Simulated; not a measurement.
Level of theory: DFT PBE, scalar-relativistic, plane waves, PAW. All cells share a 420 eV cutoff and Γ-centred k meshes spaced at most about 0.3 Å⁻¹ (about 0.25 or finer for metals, 2π included). No spin polarisation.

Temperature and zero-point effects are left out.

Question: Order these relaxed structures of Be₃As₂ by energy, lowest first, with the energy over the lowest of them.
A.

```
Be As
1.0
     3.09290   -1.97367    0.00000
     3.09290    1.97367    0.00000
    -1.24991    0.00000    5.89598
Be As
3 2
Direct
  0.68703 0.59964 0.37637
  0.76457 0.23543 0.00000
  0.40036 0.31297 0.62364
  0.34316 0.19496 0.23569
  0.80504 0.65684 0.76431
```

B.

```
Be As
1.0
     3.62806    0.00000    0.00000
    -1.81403    3.14199    0.00000
     0.00000    0.00000    6.01499
Be As
3 2
Direct
  0.66667 0.33333 0.89154
  0.00000 0.00000 0.50000
  0.33333 0.66667 0.10846
  0.33333 0.66667 0.73215
  0.66667 0.33333 0.26785
```

Answer: A (0 meV/atom), B (122 meV/atom). Forms: A C2; B anti-La2O3 (A sesquioxide) type, P-3m1. Counting As atoms around Be (those within 1.25 times the shortest such distance or 1.15 times the sum of covalent radii; a slash parts the counts of unlike sites): A has Be 4; B has Be 4/6. Origin: A, invented, then shaken at random and relaxed again; B, invented. Shaken at random and relaxed again, B falls into A, 122 meV/atom lower, so it is a saddle point or a shallow minimum.

Cells without such a test can be saddle points. Some candidate types were left out of the draw beforehand, so a known form may be missing.
